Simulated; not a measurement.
## A strain series on Ca2Si (antifluorite): uniaxial along x, other directions held

Ca2Si in the antifluorite structure, relaxed with r2SCAN, then strained (uniaxial along x, other directions held; changes of length per length, axes as in the cell below) with the atoms relaxed again within the symmetry that is left. It is cubic, Fm-3m (No. 225); conventional cell a = 7.159 Å, 30.58 Å³ an atom. Si is surrounded by 8 Ca at 3.10 Å; Ca is surrounded by 4 Si at 3.10 Å. The calculation is spin-unpolarised, and the structure need not be a phase that has been made.

```yaml
crystal:
  lattice:
    - [0.00000, 3.57971, 3.57971]
    - [3.57971, 0.00000, 3.57971]
    - [3.57971, 3.57971, 0.00000]
  atoms:
    - { symbol: Si, position: [0.00000, 0.00000, 0.00000] }
    - { symbol: Ca, position: [0.25000, 0.25000, 0.25000] }
    - { symbol: Ca, position: [0.75000, 0.75000, 0.75000] }
```

Gaps are the least over each mesh (HSE06 4×4×4 when unstrained) and the special points, which keep their unstrained names; stress is the change from the unstrained cell, compression positive.

```csv
strain (%),"gap, HSE06 (eV)","edges, HSE06","stress along the strain, r2SCAN (GPa)","energy rise, r2SCAN (meV/atom)"
-5.86,0.787,X,–,–
-3.13,0.917,L → X,–,–
0.0,1.030,L → X,0.00,0.0
```

Problem. Estimate the row for a strain of -2.89 %.

Solution.
```csv
strain (%),"gap, HSE06 (eV)","edges, HSE06","stress along the strain, r2SCAN (GPa)","energy rise, r2SCAN (meV/atom)"
-2.89,0.926,L → X,–,–
```

With HSE06 the edges change from X (direct) to L → X (indirect) between -5.86 and -3.13 %.

The meshes of the hybrids are coarse, so their gaps aren't converged to the digits shown.

Wall times with 3 atoms in the input: r2SCAN single point, 15 s on 2 threads; HSE06 single point (4 runs), 21 s to 3.2 min each on 2 to 4 threads. The processor wasn't recorded. Launch command of the longest: `dft run input.yaml --threads 2 --pin off --max-ram 2211MiB --backend cpu --events-out ev --progress --plain --runs-dir out`. This isn't a like-for-like benchmark. The program was a development build.
